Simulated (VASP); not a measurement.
# Hg (Pm-3m) in VASP: notebook

Runs on Hg. Level: PBE. Tasks: single point.

All numbers are computed with VASP 6.6.1; they aren't measurements. Logs are shortened: lines on timing, memory, paths and dates and some standing lists are left out, and cuts for length are marked.

### Step 1. The structure

Symmetry: Pm-3m, No. 221, cubic system. The conventional cell has a = 3.094 Å, b = 3.094 Å, c = 3.094 Å, α = 90.00°, β = 90.00°, γ = 90.00°. Around Hg (site symmetry m-3m) lie 6 Hg at 3.09 Å.

### Step 2. Single point, PBE

Contents of INCAR:

```
SYSTEM = Hg
ALGO = Fast
EDIFF = 1E-6
ENCUT = 520
GGA = PE
ISIF = 2
ISMEAR = -1
LASPH = .True.
LCHARG = .False.
LREAL = .False.
LWAVE = .False.
NBANDS = 12
NELM = 100
PREC = Accurate
SIGMA = 0.05
```

Contents of KPOINTS:

```
k-points
0
Gamma
  12 12 12
  0 0 0
```

Contents of POSCAR:

```
Hg
1.0
    3.0936052857      0.0000000000      0.0000000000
    0.0000000000      3.0936052857      0.0000000000
    0.0000000000      0.0000000000      3.0936052857
Hg
1
Direct
    0.0000000000      0.0000000000      0.0000000000
```

Potentials or basis: VASP PAW PBE potentials, release 64 (Hg).

Run with:

```sh
cat potpaw_PBE.64/Hg/POTCAR > POTCAR
mpirun -np 1 vasp_std > vasp.out
```

OUTCAR:

```text
SYSTEM = Hg
   EDIFF = 1E-6
   ENCUT = 520
   GGA = PE
   ISIF = 2
   ISMEAR = -1
   LASPH = .True.
   LREAL = .False.
   NELM = 100
   PREC = Accurate

 ion  position               nearest neighbor table
   1  0.000  0.000  0.000-

  LATTYP: Found a simple cubic cell.
 ALAT       =     3.0936052857

  Lattice vectors:

 A1 = (   3.0936052857,   0.0000000000,   0.0000000000)
 A2 = (   0.0000000000,   3.0936052857,   0.0000000000)
 A3 = (   0.0000000000,   0.0000000000,   3.0936052857)

Analysis of symmetry for initial positions (statically):
=====================================================================
 Subroutine PRICEL returns:
 Original cell was already a primitive cell.

 Routine SETGRP: Setting up the symmetry group for a
 simple cubic supercell.

 Subroutine GETGRP returns: Found 48 space group operations
 (whereof 48 operations were pure point group operations)
 out of a pool of 48 trial point group operations.

The static configuration has the point symmetry O_h .

Analysis of symmetry for dynamics (positions and initial velocities):
=====================================================================
 Subroutine PRICEL returns:
 Original cell was already a primitive cell.

 Routine SETGRP: Setting up the symmetry group for a
 simple cubic supercell.

 Subroutine GETGRP returns: Found 48 space group operations
 (whereof 48 operations were pure point group operations)
 out of a pool of 48 trial point group operations.

The dynamic configuration has the point symmetry O_h .

 Subroutine INISYM returns: Found 48 space group operations
 (whereof 48 operations are pure point group operations),
 and found     1 'primitive' translations

----------------------------------------------------------------------------------------

                                     Primitive cell

  volume of cell :      29.6070

  direct lattice vectors                    reciprocal lattice vectors
     3.093605286  0.000000000  0.000000000     0.323247444  0.000000000  0.000000000
     0.000000000  3.093605286  0.000000000     0.000000000  0.323247444  0.000000000
     0.000000000  0.000000000  3.093605286     0.000000000  0.000000000  0.323247444

  length of vectors
     3.093605286  3.093605286  3.093605286     0.323247444  0.323247444  0.323247444

  position of ions in fractional coordinates (direct lattice)
     0.000000000  0.000000000  0.000000000

  ion indices of the primitive-cell ions
   primitive index   ion index
                 1           1

----------------------------------------------------------------------------------------

 KPOINTS: k-points

Automatic generation of k-mesh.
 Grid dimensions read from file:
 generate k-points for:   12   12   12

 Generating k-lattice:

  Cartesian coordinates                     Fractional coordinates (reciprocal lattice)
     0.026937287  0.000000000  0.000000000     0.083333333  0.000000000  0.000000000
     0.000000000  0.026937287  0.000000000     0.000000000  0.083333333  0.000000000
     0.000000000  0.000000000  0.026937287     0.000000000  0.000000000  0.083333333

  Length of vectors
     0.026937287  0.026937287  0.026937287

  Shift w.r.t. Gamma in fractional coordinates (k-lattice)
     0.000000000  0.000000000  0.000000000

 Subroutine IBZKPT returns following result:
 ===========================================

 Found     84 irreducible k-points:

 Following reciprocal coordinates:
            Coordinates               Weight
  0.000000  0.000000  0.000000      1.000000
  0.083333  0.000000  0.000000      6.000000
  0.166667  0.000000  0.000000      6.000000
  0.250000  0.000000  0.000000      6.000000
  0.333333  0.000000  0.000000      6.000000
  0.416667  0.000000  0.000000      6.000000
[... 16 lines left out ...]
  0.333333  0.333333  0.000000     12.000000
  0.416667  0.333333  0.000000     24.000000
 [... further k-points ...]
   k-points           NKPTS =     84   k-points in BZ     NKDIM =     84   number of bands    NBANDS=     12
   number of dos      NEDOS =    301   number of ions     NIONS =      1
   total plane-waves  NPLWV =  13824
   dimension x,y,z NGX =    24 NGY =   24 NGZ =   24
   dimension x,y,z NGXF=    48 NGYF=   48 NGZF=   48
   ions per type =               1
   NGX,Y,Z   is equivalent  to a cutoff of  12.90, 12.90, 12.90 a.u.
   NGXF,Y,Z  is equivalent  to a cutoff of  25.79, 25.79, 25.79 a.u.
 SYSTEM =  Hg
   PREC   = accura    normal or accurate (medium, high low for compatibility)
   ISTART =      0    job   : 0-new  1-cont  2-samecut
   ICHARG =      2    charge: 1-file 2-atom 10-const
   ISPIN  =      1    spin polarized calculation?
   LNONCOLLINEAR =      F non collinear calculations
   LSORBIT =      F    spin-orbit coupling
   LASPH  =      T    aspherical Exc in radial PAW
   ENCUT  =  520.0 eV  38.22 Ry    6.18 a.u.   5.75  5.75  5.75*2*pi/ulx,y,z
   NELM   =    100;   NELMIN=  2; NELMDL= -5     # of ELM steps
   EDIFF  = 0.1E-05   stopping-criterion for ELM
   LREAL  =      F    real-space projection
   EDIFFG = 0.1E-04   stopping-criterion for IOM
   NSW    =      0    number of steps for IOM
   IBRION =     -1    ionic relax: 0-MD 1-quasi-New 2-CG
   NFREE  =      0    steps in history (QN), initial steepest desc. (CG)
   ISIF   =      2    stress and relaxation
   ISYM   =      2    0-nonsym 1-usesym 2-fastsym
   POTIM  = 0.5000    time-step for ionic-motion
   TEBEG  =    0.0;   TEEND  =   0.0 temperature during run
   PSTRESS=    0.0 pullay stress
   NELECT =      12.0000    total number of electrons
   NUPDOWN=      -1.0000    fix difference up-down
   EMIN   =  10.00;   EMAX   =-10.00  energy-range for DOS
   EFERMI =   0.00;   METHOD = LEGACY
   ISMEAR =    -1;   SIGMA  =   0.05  broadening in eV -4-tet -1-fermi 0-gaus
   EFERMI_NEDOS =   21; number of points for ismear=-14 and -15
   IALGO  =     68    algorithm
   IMIX   =      4    mixing-type and parameters
     AMIX     =   0.40;   BMIX     =  1.00
     AMIX_MAG =   1.60;   BMIX_MAG =  1.00
  volume/ion in A,a.u.               =      29.61       199.80
  Fermi-wavevector in a.u.,A,eV,Ry     =   1.211538  2.289475 19.970960  1.467824
  Thomas-Fermi vector in A             =   2.347050
   LORBIT       =      0    0 simple, 1 ext, 2 COOP (PROOUT), +10 PAW based schemes
   GGA     = PE    functional components
   LHFCALC =     F    Hartree Fock is set to
   AEXX    =    0.0000 exact exchange contribution
   IVDW    =     0    specifies the selected vdW correction
   LEPSILON=     F    determine dielectric tensor
   LRPA    =     F    only Hartree local field effects (RPA)
 non-spin polarized calculation
 RMM-DIIS sequential band-by-band and
  energy-cutoff  :      520.00
  volume of cell :       29.61
 maximum number of plane-waves:       840
 NGX is ok and might be reduce to    24
   NGX = 11   NGY = 11   NGZ = 11

 number of electron      11.9999995 magnetization

 Free energy of the ion-electron system (eV)
  ---------------------------------------------------
  ext. energy  EPLUGINS =         0.00000000
  ---------------------------------------------------
  free energy    TOTEN  =        -0.16201522 eV

  energy without entropy =       -0.15810065  energy(sigma->0) =       -0.16005793

 E-fermi :   1.3592     XC(G=0):  -9.5522

 val. band max:        1.3109960715   @ k =   0.4167   0.0833   0.0000
 cond. band min:       1.4101062813   @ k =   0.5000   0.2500   0.0833
 fundamental gap:      0.0991102098
 Fermi energy:         1.3592132156

 k-point     1 :       0.0000    0.0000    0.0000
  band No.  band energies     occupation
      1      -6.4217      2.00000
      2      -6.3092      2.00000
      3      -6.3092      2.00000
      4      -4.5688      2.00000
      5      -4.5688      2.00000
      6      -4.5688      2.00000
      7      10.8616      0.00000
      8      10.8616      0.00000
      9      10.8616      0.00000
     10      14.0053      0.00000
     11      15.8167      0.00000
     12      15.8167      0.00000

 k-point     2 :       0.0833    0.0000    0.0000
  band No.  band energies     occupation
      1      -6.3413      2.00000
      2      -6.2996      2.00000
      3      -6.2010      2.00000
      4      -4.6073      2.00000
      5      -4.6073      2.00000
      6      -4.5656      2.00000
      7       9.5601      0.00000
      8      11.0258      0.00000
      9      11.0258      0.00000
     10      14.5051      0.00000
     11      15.7941      0.00000
     12      16.8206      0.00000

 k-point     3 :       0.1667    0.0000    0.0000
  band No.  band energies     occupation
      1      -6.2733      2.00000
      2      -6.2548      2.00000
      3      -5.7324      2.00000
      4      -4.7107      2.00000
      5      -4.7107      2.00000
      6      -4.5567      2.00000
      7       7.3788      0.00000
      8      11.4985      0.00000
      9      11.4985      0.00000
     10      14.8373      0.00000
     11      15.7278      0.00000
     12      19.2685      0.00000
[... 286 lines left out ...]
 k-point    23 :       0.3333    0.3333    0.0000
  band No.  band energies     occupation
      1      -6.0065      2.00000
      2      -5.6900      2.00000
      3      -4.9327      2.00000
      4      -4.9121      2.00000
      5      -4.8256      2.00000
      6      -2.2270      2.00000
      7       4.5254      0.00000
      8       5.4085      0.00000
      9      11.7573      0.00000
     10      15.5281      0.00000
     11      16.6946      0.00000
     12      19.4953      0.00000

 k-point    24 :       0.4167    0.3333    0.0000
  band No.  band energies     occupation
      1      -5.9698      2.00000
      2      -5.8216      2.00000
      3      -5.0126      2.00000
      4      -4.9080      2.00000
      5      -4.6080      2.00000
      6      -1.1456      2.00000
      7       2.9883      0.00000
      8       5.8321      0.00000
      9      10.4470      0.00000
     10      16.5120      0.00000
     11      17.1100      0.00000
     12      18.9912      0.00000

 [... further k-points ...]
[... 5 lines left out ...]
  --------------------------------------------------------------------------------------
  -------------------------------------------------------------------------------------
  Total        0.0335065      0.0335065      0.0335065      0.0000000     -0.0000000      0.0000000
  in kB        1.8131947      1.8131947      1.8131947      0.0000000     -0.0000000      0.0000000
  external PRESSURE =       1.8131947 kB  Pullay stress =       0.0000000 kB

 VOLUME and BASIS-vectors are now :
 -----------------------------------------------------------------------------
  energy-cutoff  :      520.00
  volume of cell :       29.61
      direct lattice vectors                 reciprocal lattice vectors
     3.093605286  0.000000000  0.000000000     0.323247444  0.000000000  0.000000000
     0.000000000  3.093605286  0.000000000     0.000000000  0.323247444  0.000000000
     0.000000000  0.000000000  3.093605286     0.000000000  0.000000000  0.323247444

 POSITION                                       TOTAL-FORCE (eV/Angst)
 -----------------------------------------------------------------------------------
      0.00000      0.00000      0.00000         0.000000      0.000000      0.000000
 -----------------------------------------------------------------------------------
    total drift:                                0.000000      0.000000      0.000000

  FREE ENERGIE OF THE ION-ELECTRON SYSTEM (eV)
  ---------------------------------------------------
  free  energy   TOTEN  =        -0.1620152177 eV

  energy  without entropy=       -0.1581006492  energy(sigma->0) =       -0.16005793
```

Run time: 12 s. Hardware: 1 thread of AMD EPYC 9R14 (Zen 4), shared host; peak memory 0.13 GiB.

Results:

* Free energy: -0.1620 eV
* Pressure: 0.2 GPa
* Band gap on the k mesh: none (metal or under the smearing width)

Levels at points of the mesh, in eV from the Fermi level:
```tsv
k point	band 2	band 3	band 4	band 5	band 6	band 7	band 8	band 9	band 10	band 11
(0.00, 0.00, 0.00)	-7.67	-7.67	-5.93	-5.93	-5.93	9.50	9.50	9.50	12.65	14.46
(0.50, 0.00, 0.00)	-7.31	-6.47	-6.47	-5.88	-2.96	-1.38	12.94	12.94	14.02	14.55
(0.50, 0.50, 0.00)	-7.27	-6.38	-6.38	-5.42	0.17	1.54	1.54	7.03	17.01	17.01
(0.50, 0.50, 0.50)	-7.22	-7.22	-5.38	-5.38	3.69	4.50	4.50	4.50	8.67	10.63
```

The run has no spin-orbit coupling, so splittings on Hg are missing.

### Step 3. Single point, PBE (z stretched by +4 % at fixed volume)

Contents of INCAR:

```
ALGO = Fast
EDIFF = 1E-6
ENCUT = 520
GGA = PE
ISIF = 2
ISMEAR = -1
LASPH = T
LCHARG = F
LREAL = F
LWAVE = F
NBANDS = 12
NELM = 100
PREC = Accurate
SIGMA = 0.05
```

Contents of KPOINTS:

```
k-points
0
Gamma
  12 12 12
```

Contents of POSCAR:

```
Hg
1.0
    3.0335295614      0.0000000000      0.0000000000
    0.0000000000      3.0335295614      0.0000000000
    0.0000000000      0.0000000000      3.2173494972
Hg
1
Direct
    0.0000000000      0.0000000000      0.0000000000
```

Potentials or basis: VASP PAW PBE potentials, release 64 (Hg).

Run with:

```sh
cat potpaw_PBE.64/Hg/POTCAR > POTCAR
mpirun -np 1 vasp_std > vasp.out
```

OUTCAR:

```text
EDIFF = 1E-6
   ENCUT = 520
   GGA = PE
   ISIF = 2
   ISMEAR = -1
   LASPH = T
   LREAL = F
   NELM = 100
   PREC = Accurate

 ion  position               nearest neighbor table
   1  0.000  0.000  0.000-

  LATTYP: Found a simple tetragonal cell.
 ALAT       =     3.0335295614
 C/A-ratio  =     1.0605960588

  Lattice vectors:

 A1 = (   3.0335295614,   0.0000000000,   0.0000000000)
 A2 = (   0.0000000000,   3.0335295614,   0.0000000000)
 A3 = (   0.0000000000,   0.0000000000,   3.2173494972)
[... 540 lines left out ...]
     12      18.3241      0.00000

 [... further k-points ...]

------------------------ aborting loop because EDIFF is reached ----------------------------------------

  FORCE on cell =-STRESS in cart. coord.  units (eV):
  Direction    XX          YY          ZZ          XY          YZ          ZX
  --------------------------------------------------------------------------------------
  -------------------------------------------------------------------------------------
  Total        0.1716324      0.1716324     -0.0629161      0.0000000      0.0000000      0.0000000
  in kB        9.2878511      9.2878511     -3.4046881      0.0000000      0.0000000      0.0000000
  external PRESSURE =       5.0570047 kB  Pullay stress =       0.0000000 kB

 VOLUME and BASIS-vectors are now :
 -----------------------------------------------------------------------------
  energy-cutoff  :      520.00
  volume of cell :       29.61
      direct lattice vectors                 reciprocal lattice vectors
     3.033529561  0.000000000  0.000000000     0.329649004  0.000000000  0.000000000
     0.000000000  3.033529561  0.000000000     0.000000000  0.329649004  0.000000000
     0.000000000  0.000000000  3.217349497     0.000000000  0.000000000  0.310814850

 POSITION                                       TOTAL-FORCE (eV/Angst)
 -----------------------------------------------------------------------------------
      0.00000      0.00000      0.00000         0.000000      0.000000      0.000000
 -----------------------------------------------------------------------------------
    total drift:                                0.000000     -0.000000      0.000000

  FREE ENERGIE OF THE ION-ELECTRON SYSTEM (eV)
  ---------------------------------------------------
  free  energy   TOTEN  =        -0.1581620152 eV

  energy  without entropy=       -0.1546865986  energy(sigma->0) =       -0.15642431
```

OSZICAR:

```text
N       E                     dE             d eps       ncg     rms          rms(c)
DAV:   1     0.718752177982E+02    0.71875E+02   -0.64264E+03  4976   0.931E+02
DAV:   2     0.113729605385E+01   -0.70738E+02   -0.66225E+02  5124   0.218E+02
DAV:   3    -0.184528750915E+00   -0.13218E+01   -0.13210E+01  5576   0.334E+01
DAV:   4    -0.186119647172E+00   -0.15909E-02   -0.15909E-02  5156   0.123E+00
DAV:   5    -0.186122698321E+00   -0.30511E-05   -0.30511E-05  5692   0.503E-02    0.250E+00
RMM:   6    -0.159814679444E+00    0.26308E-01   -0.46965E-02  4728   0.208E+00    0.197E+00
RMM:   7    -0.158122432688E+00    0.16922E-02   -0.60260E-03  4926   0.627E-01    0.958E-01
RMM:   8    -0.158131777072E+00   -0.93444E-05   -0.89243E-04  5033   0.399E-01    0.523E-02
RMM:   9    -0.158151644187E+00   -0.19867E-04   -0.72181E-05  5204   0.824E-02    0.255E-02
RMM:  10    -0.158162459964E+00   -0.10816E-04   -0.24220E-05  4999   0.627E-02    0.908E-03
RMM:  11    -0.158162015230E+00    0.44473E-06   -0.26876E-06  4445   0.160E-02
   1 F= -.15816202E+00 E0= -.15642431E+00  d E =-.347542E-02
```

stdout:

```text
POSCAR found type information on POSCAR Hg
 POSCAR found :  1 types and       1 ions
 scaLAPACK will be used
 LDA part: xc-table for (Slater+PW92), standard interpolation
 POSCAR, INCAR and KPOINTS ok, starting setup
 FFT: planning ... GRIDC
 FFT: planning ... GRID_SOFT
 FFT: planning ... GRID
 WAVECAR not read
 entering main loop
```

Wall time 26 s (1 thread of AMD EPYC 9R14 (Zen 4), shared host); peak memory 0.16 GiB.

Results:

```
Free energy            : -0.1582 eV
Pressure               : 0.5 GPa
Band gap on the k mesh : none (metal or under the smearing width)
```

The run has no spin-orbit coupling, so splittings on Hg are missing.
